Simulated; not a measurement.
## Na started on a Si site and Na started on a Si site, 4.43 Å apart on the ideal sites in α-quartz SiO2, 72 atoms, charge 0

These are results of an electronic-structure code, DFT, PBEsol, PAW, plane waves, not measurements.

Command:

```sh
dft run in.yaml --threads 8 --pin off --max-ram 118750MiB --runs-dir r --events-out ev --progress --plain --backend cuda --devices 0, --max-vram 170GiB
```

The input less its lattice and atoms (starting moments on atoms near the defect: 2 μB in all):

```yaml
crystal:
  symmetry: { detect: false }
kpoints:
  mp_grid: { grid: [1, 1, 1], shift: [0.25, 0.25, 0.25] }
hamiltonian:
  xc: pbesol
magnetization:
  spin_polarized: true
scf:
  occupations: { method: fermi_dirac, width: 0.01 }
relax:
  f_tol: 0.03
  max_steps: 80
  escape_saddle: false
  adjacent_minimum: "off"
output:
  forces: true
  eigenvalues: true
  populations: true
```

Start:

```
Si Na O
1.0
     9.90164    0.00000    0.00000
    -4.95082    8.57507    0.00000
     0.00000    0.00000   10.88588
Si Na O
22 2 48
Direct
  0.23567 0.00016 0.16587
  0.23674 0.00298 0.66919
  0.23668 0.50026 0.16885
  0.23906 0.50068 0.67019
  0.73720 0.99778 0.16869
  0.73419 0.99467 0.66972
  0.73353 0.50058 0.16342
  0.99813 0.23415 0.33161
  0.99989 0.23826 0.83227
  0.99916 0.73558 0.33470
  0.00034 0.73678 0.83378
  0.50081 0.23446 0.33173
  0.49866 0.23435 0.83395
  0.49859 0.73490 0.33168
  0.49878 0.73096 0.83515
  0.26315 0.26736 0.99870
  0.26452 0.76551 0.00055
  0.25679 0.76230 0.50153
  0.76517 0.26647 0.99698
  0.76262 0.26460 0.50160
  0.76257 0.76502 0.00056
  0.76713 0.76380 0.49846
  0.73719 0.49780 0.66924
  0.26766 0.26403 0.49817
  0.20592 0.13592 0.10515
  0.20483 0.13273 0.60844
  0.20875 0.63999 0.10741
  0.20279 0.63189 0.60789
  0.70485 0.13569 0.10618
  0.70572 0.13206 0.60584
  0.70529 0.63161 0.10698
  0.70381 0.63252 0.60765
  0.36992 0.07490 0.27313
  0.36381 0.07311 0.76845
  0.36317 0.57162 0.27327
  0.36858 0.57151 0.77311
  0.86520 0.07140 0.27374
  0.86514 0.07572 0.77685
  0.86364 0.56738 0.27181
  0.86738 0.57490 0.77097
  0.42923 0.29541 0.43850
  0.42796 0.29365 0.94138
  0.42968 0.79543 0.44125
  0.42568 0.79027 0.94109
  0.92511 0.29074 0.44037
  0.92849 0.29435 0.94036
  0.92515 0.79190 0.44114
  0.92657 0.79250 0.94007
  0.13160 0.20861 0.39299
  0.12927 0.20606 0.89382
  0.13323 0.70366 0.39345
  0.13528 0.70602 0.89199
  0.63346 0.20548 0.39093
  0.63373 0.20641 0.89604
  0.63272 0.70684 0.39262
  0.63590 0.70823 0.89658
  0.06997 0.36502 0.22413
  0.07445 0.36801 0.72573
  0.07572 0.86952 0.22516
  0.07475 0.86545 0.73028
  0.57080 0.36595 0.22671
  0.57243 0.36590 0.72479
  0.57294 0.86316 0.22834
  0.57222 0.86654 0.72806
  0.29473 0.42496 0.06033
  0.29196 0.42837 0.55898
  0.29055 0.92780 0.05825
  0.29468 0.92984 0.56160
  0.79179 0.42387 0.06189
  0.79210 0.42388 0.55752
  0.79201 0.92620 0.05507
  0.79661 0.92684 0.56356
```

Steps:

| step | energy less the first (eV) | largest force component (eV/Å) |
| --- | --- | --- |
| start | 0.000 | 8.891 |
| 1 | -6.574 | 5.286 |
| 2 | -11.319 | 2.113 |
| 3 | -13.337 | 0.853 |
| 4 | -14.324 | 0.715 |
| 5 | -15.003 | 0.531 |
| 6 | -15.324 | 0.401 |
| 7 | -15.529 | 0.311 |
| 8 | -15.620 | 0.321 |
| 9 | -15.686 | 0.097 |
| 10 | -15.691 | 0.139 |
| 11 | -15.698 | 0.061 |
| 12 | -15.699 | 0.036 |
| 13 | -15.700 | 0.007 |

End:

```xyz
72
Lattice="9.9016 0.0000 0.0000 -4.9508 8.5751 0.0000 0.0000 0.0000 10.8859" Properties=species:S:1:pos:R:3 pbc="T T T"
Si    2.2419    0.0617    2.1098
Si   -2.6253    8.3168    7.5473
Si   -0.0936    4.3229    1.7964
Si    0.0221    4.5298    7.3189
Si    7.1287    0.0591    1.6744
Si    7.3051    0.1040    7.2296
Si    4.8542    4.2770    1.6542
Si   -1.0419    1.9341    3.4198
Si   -1.0336    2.0884    8.9610
Si    6.1260    6.2284    3.7417
Si    6.2694    6.1483    9.2789
Si    4.2160    1.9731    3.5558
Si    3.6080    1.6167    9.1468
Si    1.1137    6.4774    3.5173
Si    1.2485    6.5613    9.1830
Si    1.2892    2.2204    0.1598
Si   -1.1467    6.7201    0.1447
Si   -1.2726    6.5829    5.4711
Si    6.2512    2.3722   10.5956
Si    6.4803    2.1447    5.1574
Si    3.7214    6.5241    0.0173
Si    3.4836    6.5339    5.3810
Na    4.4793    3.9394    7.1212
Na    1.7766    2.3635    5.5850
O     1.2759    1.1789    1.4156
O     1.4164    1.0778    7.3213
O    -1.0128    5.4812    1.1763
O    -1.1159    5.4750    6.6450
O     6.3464    1.2356    0.8738
O     6.4064    1.2654    6.5233
O     3.7368    5.3148    1.1062
O     3.0300    5.4669    6.5423
O     3.2069    0.7391    3.2400
O     3.3427    0.0359    8.8123
O     0.7241    4.9843    3.0223
O     0.5709    5.1909    8.6787
O     8.1144    0.6403    2.8152
O     8.3457    0.7028    8.3114
O     5.7763    4.9723    2.7804
O     5.7987    4.6892    8.7502
O     3.8116    2.8131    4.9028
O     2.7858    2.1949   10.4251
O     0.1156    6.9474    4.7119
O     0.3077    7.1150   10.3988
O     8.0377    2.4136    4.7471
O     7.6826    2.6676    9.9121
O     5.0455    6.4450    4.9362
O     5.2419    6.7493   10.3856
O     0.4565    1.6216    3.9545
O     0.2260    1.7582    9.9245
O    -2.3139    5.9852    4.3883
O    -2.1436    6.1530    9.8936
O     5.7172    1.4122    3.8928
O     5.1796    1.8703    9.4698
O     2.6399    6.3780    4.0200
O     2.7345    6.1507    9.6807
O    -1.0543    3.1190    2.3070
O    -0.6781    3.1324    7.7678
O    -3.6831    7.5455    2.7914
O    -3.6335    7.0976    7.9506
O     4.1320    2.9640    2.2702
O     3.0904    2.3840    7.7949
O     1.1081    7.5703    2.3025
O     1.3446    7.6590    7.9879
O     0.9441    3.7075    0.7042
O     1.1761    4.3869    6.1605
O    -1.7716    7.9865    0.9467
O    -1.8248    7.9411    6.1815
O     5.7710    3.7703    0.4032
O     5.7776    3.6003    5.3887
O     3.1866    7.8996    0.6446
O     3.2296    7.9941    6.0488
```

The run converged.

Time: 18 s of wall time on one NVIDIA GB200 with 8 processor threads, on a host shared with other runs; peak host memory 1.8 GiB.

(1) How much energy did the relaxation gain, and which atom moved most?

The moment started at 2 μB and ended at 6.0 μB; no other spin state is shown. The one k point has no symmetry partners, which can distort the end along one axis.

## Answers

(1) 15.70 eV in 13 steps, from a start with small random displacements; atom 62 (O) moved 1.08 Å, the median atom 0.29 Å (drift of the whole cell removed).
